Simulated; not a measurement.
Elements on the sites of an ideal fcc lattice, at a guessed lattice constant:

```xyz
16
Lattice="-3.8820 3.8820 -3.8820 3.8820 3.8820 3.8820 3.8820 -3.8820 -3.8820" Properties=species:S:1:pos:R:3 pbc="T T T"
Ni    1.9410    0.0000   -1.9410
Ni    1.9410    3.8820   -1.9410
Ni    0.0000    0.0000    0.0000
Ni    3.8820    1.9410    1.9410
Rh    1.9410   -1.9410   -3.8820
Rh    3.8820    0.0000    0.0000
Rh    0.0000    1.9410   -1.9410
Rh   -1.9410    3.8820   -1.9410
Pt    3.8820   -1.9410   -1.9410
Pt    0.0000    0.0000   -3.8820
Pt    1.9410    1.9410   -3.8820
Pt   -1.9410    1.9410   -3.8820
Au    3.8820    1.9410   -1.9410
Au    1.9410    1.9410    0.0000
Au    0.0000    3.8820    0.0000
Au    1.9410    3.8820    1.9410
```

Cell and atoms were relaxed without symmetry on coarser meshes and computed once more. These are results of DFT PBE, scalar-relativistic, plane waves, PAW, not measurements.

Settings: cutoff 420 eV, Γ-centred mesh 5×6×6 on the computed 16-atom cell, Gaussian smearing of 0.10 eV; collinear spin from starting moments 0.79 0.75 0.76 0.82 0.67 0.59 0.56 0.51 0.24 0.24 0.23 0.23 0 0 0 0 μB.

The relaxation ran on 3×3×3 k points with a smearing of 0.1 eV, from sites shaken by 0.02 Å.

**Question.** What does the relaxation give?

**Answer.** A volume of 14.79 Å³/atom and no gap on the mesh. It lies 0.09 eV/atom above the elements' standard states (static lattices, no corrections for gases). The atoms leave their sites by 0.08 Å (root mean square) and 0.15 Å at most, and the cell stretches by up to 0.6 % at fixed volume. One magnetic start was tried.

```yaml
crystal:
  lattice:
    - [-3.90462, 3.88071, -3.90735]
    - [3.89600, 3.86789, 3.90315]
    - [3.91509, -3.87651, -3.91362]
  atoms:
    - { symbol: Ni, position: [0.24537, 0.23364, 0.49308] }
    - { symbol: Ni, position: [0.76325, 0.75471, 0.50479] }
    - { symbol: Ni, position: [0.00051, 0.99889, 0.99873] }
    - { symbol: Ni, position: [0.00133, 0.75932, 0.26117] }
    - { symbol: Rh, position: [0.23701, 0.99805, 0.74058] }
    - { symbol: Rh, position: [0.98607, 0.50696, 0.49097] }
    - { symbol: Rh, position: [0.50519, 0.24982, 0.25079] }
    - { symbol: Rh, position: [0.74954, 0.25417, 0.00334] }
    - { symbol: Pt, position: [0.99114, 0.23384, 0.74354] }
    - { symbol: Pt, position: [0.49228, 0.00576, 0.50124] }
    - { symbol: Pt, position: [0.74856, 0.50096, 0.74492] }
    - { symbol: Pt, position: [0.77603, 0.01464, 0.25918] }
    - { symbol: Au, position: [0.50579, 0.75341, 0.74910] }
    - { symbol: Au, position: [0.24490, 0.48644, 0.25336] }
    - { symbol: Au, position: [0.50945, 0.50506, 0.00854] }
    - { symbol: Au, position: [0.24099, 0.75617, 0.00262] }
```

The final mesh leaves forces up to 0.07 eV/Å and stresses up to 0.3 GPa: the relaxation ran on a coarser mesh, so the cell's shape, its bonds and its energy belong partly to that mesh.

Spin-orbit coupling is left out, which matters for the bands of heavy elements.

Cost: 2 runs of about 23 core-minutes in all (earlier runs that led there not counted), on AMD EPYC 9R45 (Zen 5) (shared hosts).